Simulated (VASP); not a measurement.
MoSeS, 3 atoms in the cell. The cell holds a slab with vacuum, 3 atoms: a = 3.217 Å, b = 3.217 Å, c = 21.229 Å, α = 90.00°, β = 90.00°, γ = 120.00°. The cell was built by a generator and needn't be a form met in nature.

* Program: VASP 6.6.1
* Task: band structure
* Functional: r2SCAN
* Potentials or basis: VASP PAW PBE potentials, release 64 (Mo_sv, S, Se)
* Cutoff: 520 eV
* k mesh: 12 × 12 × 1
* Occupations: gaussian, width 0.03 eV
* Spin: collinear spin, ferromagnetic start
* Starting moments: [1.0, 0.0, 0.0] μB
* Dipole correction: yes
* Further INCAR settings: ALGO = All; EDIFF = 1e-06; NBANDS = 24; AMIX = 0.2; BMIX = 0.0001

Potentials or basis: VASP PAW PBE potentials, release 64 (Mo_sv, S, Se).

The run is started by

```bash
$ cat potpaw_PBE.64/Mo_sv/POTCAR potpaw_PBE.64/S/POTCAR potpaw_PBE.64/Se/POTCAR > POTCAR
$ mpirun -np 2 vasp_std > vasp.out
```

Hardware: 2 MPI ranks on Intel(R) Xeon(R) Platinum 8259CL CPU @ 2.50GHz (Skylake/Cascade Lake), on a shared host.

Question: How long does it take, and how much memory?

Answer: It took 22 min on 2 MPI ranks on Intel(R) Xeon(R) Platinum 8259CL CPU @ 2.50GHz (Skylake/Cascade Lake), on a shared host, peak memory 0.61 GiB a rank. Counts: scf iterations 58, k points 19.
